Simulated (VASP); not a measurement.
A run of VASP 6.6.1:

File INCAR.step1:

```
PREC = Accurate
ENCUT = 520
EDIFF = 1E-8
ISMEAR = 0
SIGMA = 0.03
LREAL = F
LASPH = T
NELM = 80
ALGO = Normal
ISIF = 2
LWAVE = F
LCHARG = F
GGA = PE
LEPSILON = T
```

File KPOINTS.step1:

```
Automatic mesh
0
G
  10 10 6
  0 0 0
```

Contents of POSCAR.step1:

```
LiGeN
1.0
    2.6080520000     -1.5060830000      0.0000000000
    2.6080520000      1.5060830000      0.0000000000
   -0.0145420000      0.0000000000      4.7298960000
Li Ge N
1 1 1
Direct
    0.8443320000      0.8443320000      0.0102980000
    0.1758900000      0.1758900000      0.5302760000
    0.5098030000      0.5098030000      0.7430170000
```

INCAR.step2

```
PREC = Accurate
ENCUT = 520
EDIFF = 1E-7
ISMEAR = 0
SIGMA = 0.03
LREAL = Auto
LASPH = T
NELM = 80
ALGO = Normal
ISIF = 2
LWAVE = F
LCHARG = F
GGA = PE
LPHON_POLAR = T
PHON_DIELECTRIC = 9.0208 0.0000 -0.0018 0.0000 9.0220 0.0000 -0.0020 0.0000 5.7698
PHON_BORN_CHARGES = 1.0598 0.0000 0.0010 0.0000 1.0568 0.0000 0.0001 0.0000 1.5635 2.2921 0.0000 -0.0021 0.0000 2.2934 0.0000 -0.0003 0.0000 0.5714 -3.3519 0.0000 0.0011 0.0000 -3.3502 0.0000 0.0002 0.0000 -2.1349
IBRION = 6
NFREE = 2
POTIM = 0.015
NSW = 1
LPHON_DISPERSION = T
PHON_NWRITE = -3
```

KPOINTS.step2

```
Automatic mesh
0
Gamma
  3 3 2
```

Contents of POSCAR.step2:

```
LiGeN
1.0
    5.2161040000     -3.0121660000      0.0000000000
    5.2161040000      3.0121660000      0.0000000000
   -0.0290840000      0.0000000000      9.4597920000
Li Ge N
8 8 8
Direct
    0.4221660000      0.4221660000      0.0051490000
    0.4221660000      0.4221660000      0.5051490000
    0.4221660000      0.9221660000      0.0051490000
    0.4221660000      0.9221660000      0.5051490000
    0.9221660000      0.4221660000      0.0051490000
    0.9221660000      0.4221660000      0.5051490000
    0.9221660000      0.9221660000      0.0051490000
    0.9221660000      0.9221660000      0.5051490000
    0.0879450000      0.0879450000      0.2651380000
    0.0879450000      0.0879450000      0.7651380000
    0.0879450000      0.5879450000      0.2651380000
    0.0879450000      0.5879450000      0.7651380000
    0.5879450000      0.0879450000      0.2651380000
    0.5879450000      0.0879450000      0.7651380000
    0.5879450000      0.5879450000      0.2651380000
    0.5879450000      0.5879450000      0.7651380000
    0.2549015000      0.2549015000      0.3715085000
    0.2549015000      0.2549015000      0.8715085000
    0.2549015000      0.7549015000      0.3715085000
    0.2549015000      0.7549015000      0.8715085000
    0.7549015000      0.2549015000      0.3715085000
    0.7549015000      0.2549015000      0.8715085000
    0.7549015000      0.7549015000      0.3715085000
    0.7549015000      0.7549015000      0.8715085000
```

Contents of QPOINTS:

```
path GYFLI,I1ZF1,YX1,XGN,MG
8
line-mode
reciprocal
 0.0000000000  0.0000000000  0.0000000000  G
 0.5000000000  0.5000000000 -1.0000000000  Y

 0.5000000000  0.5000000000 -1.0000000000  Y
 0.1984991594  0.1984991594 -1.4955309843  F

 0.1984991594  0.1984991594 -1.4955309843  F
 0.5000000000  0.5000000000 -0.5000000000  L

 0.5000000000  0.5000000000 -0.5000000000  L
 0.6669127358  0.3330872642 -0.5000000000  I

 0.3330872642 -0.3330872642  0.5000000000  I1
 0.0000000000  0.0000000000  0.5000000000  Z

 0.0000000000  0.0000000000  0.5000000000  Z
 0.8015008406  0.8015008406  0.4955309843  F1

 0.5000000000  0.5000000000 -1.0000000000  Y
 0.5658055164  0.4341944836 -1.0000000000  X1

 0.4341944836 -0.4341944836  0.0000000000  X
 0.0000000000  0.0000000000  0.0000000000  G

 0.0000000000  0.0000000000  0.0000000000  G
 0.5000000000  0.0000000000 -0.5000000000  N

 0.5000000000  0.0000000000  0.0000000000  M
 0.0000000000  0.0000000000  0.0000000000  G
```

Potentials or basis: VASP PAW PBE potentials, release 64 (Li_sv, Ge_d, N).

The run is started by

```sh
$ cat potpaw_PBE.64/Li_sv/POTCAR potpaw_PBE.64/Ge_d/POTCAR potpaw_PBE.64/N/POTCAR > POTCAR
$ cp INCAR.step1 INCAR
$ cp KPOINTS.step1 KPOINTS
$ cp POSCAR.step1 POSCAR
$ mpirun -np 8 vasp_std > vasp.out
$ cp INCAR.step2 INCAR
$ cp KPOINTS.step2 KPOINTS
$ cp POSCAR.step2 POSCAR
$ mpirun -np 8 vasp_std > vasp.out
```

Hardware: 8 MPI ranks on Intel(R) Xeon(R) Platinum 8375C CPU @ 2.90GHz (Ice Lake), on a shared host.

Task: How long does it take, and how much memory?

Result: It took 50 min on 8 MPI ranks on Intel(R) Xeon(R) Platinum 8375C CPU @ 2.90GHz (Ice Lake), on a shared host, peak memory 0.25 GiB a rank. Counts: scf iterations 177, k points 8.
